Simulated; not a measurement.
**Pressure against volume in Pd₃PtSe₄**

The structure comes from a proposed guess, relaxed at this level; another structure or a mixture of phases may lie lower.

Computed with DFT PBE, scalar-relativistic, plane waves, PAW. The final run on the 16-atom cell used 420 eV, a Γ-centred 6×6×6 mesh, 0.10 eV smearing and no spin polarisation.

Space group P4_2/m (No. 84). a = 6.842 Å, b = 6.842 Å, c = 7.023 Å, α = 90.00°, β = 90.00°, γ = 90.00°
```tsv
atom	site	symmetry	x	y	z
Pd	4j	m..	0.2587	0.5319	0.5000
Pd	2e	-4..	0.0000	0.0000	0.7500
Pt	2c	2/m..	0.0000	0.5000	0.0000
Se	8k	1	0.1924	0.3089	0.7724
```

The cell was set to several volumes, with shape and atoms relaxed at each where symmetry leaves them free. Pressure is positive in compression, and energies count from the lowest row. No row has a gap on its mesh.

```
row  V (Å³/atom)  P (GPa)  ΔE (meV/atom)
  1       18.083    16.89          114.0
  2       18.699    11.42           59.8
  3       19.316        ?              ?
  4       19.932     3.13            5.9
  5       20.549     0.02            0.0
  6       21.165    -2.54            5.0
  7       21.781    -4.63           18.9
  8       22.603    -6.84           48.6
```

**Question.** Find B = −V·ΔP/ΔV from rows 4 and 6 and from rows 1 and 2, and from the two its slope B′ and its value B0 at zero pressure.

**Answer.** Rows 4 and 6 give −(19.932 + 21.165)/2 × (-2.54 − (3.13))/(21.165 − 19.932) = 94.5 GPa at a mean pressure of 0.29 GPa. Rows 1 and 2 give −(18.083 + 18.699)/2 × (11.42 − (16.89))/(18.699 − 18.083) = 163.3 GPa at a mean pressure of 14.16 GPa. So B′ = (163.3 − 94.5)/(14.16 − (0.29)) = 4.96 and B0 = 94.5 − 4.96 × (0.29) = 93.1 GPa. A third-order Birch–Murnaghan fit to all the energies gives B0 = 93.5 GPa and B′ = 5.4.

**Question.** Estimate the pressure and energy of row 3.

**Answer.** From row 5, V0 = 20.549 × (1 + (0.02)/93.1) = 20.553 Å³/atom. Murnaghan's form P = (B0/B′)·[(V0/V)^B′ − 1] gives (93.1/4.96) × [(20.553/19.316)^4.96 − 1] = 6.77 GPa; the computed pressure is 6.88 GPa, so the estimate is off by -0.11 GPa. The work of compression from row 4, with the mean of the two pressures, gives ΔE = 5.9 + (6.77 + 3.13)/2 × (19.932 − 19.316)/160.2 × 1000 = 24.9 meV/atom (1 eV/Å³ = 160.2 GPa); the computed value is 24.9 meV/atom.

These runs have no spin–orbit coupling, which can matter for Pt. The zero gap may come from the functional, which often closes small gaps, or the cell may be a true semimetal. All volumes keep the k mesh of the relaxed cell. A later test with randomly moved atoms came back to the same energy, though modes that don't fit the test's cell weren't probed.

Wall times with 16 atoms in the input, where recorded: PBE cell relaxation (2 runs), 43 s to 4.1 min each; PBE fixed-volume relaxation (7 runs), 3.6 to 5.7 min each. They ran on one thread of AMD EPYC 9R45 (Zen 5). Launch command: `dft run input.yaml --threads 1 --pin off --max-ram 2560MiB --backend cpu --events-out ev --progress --plain --runs-dir out`. This isn't a like-for-like benchmark. The hosts were shared, so the times are rough. The program was a development build.
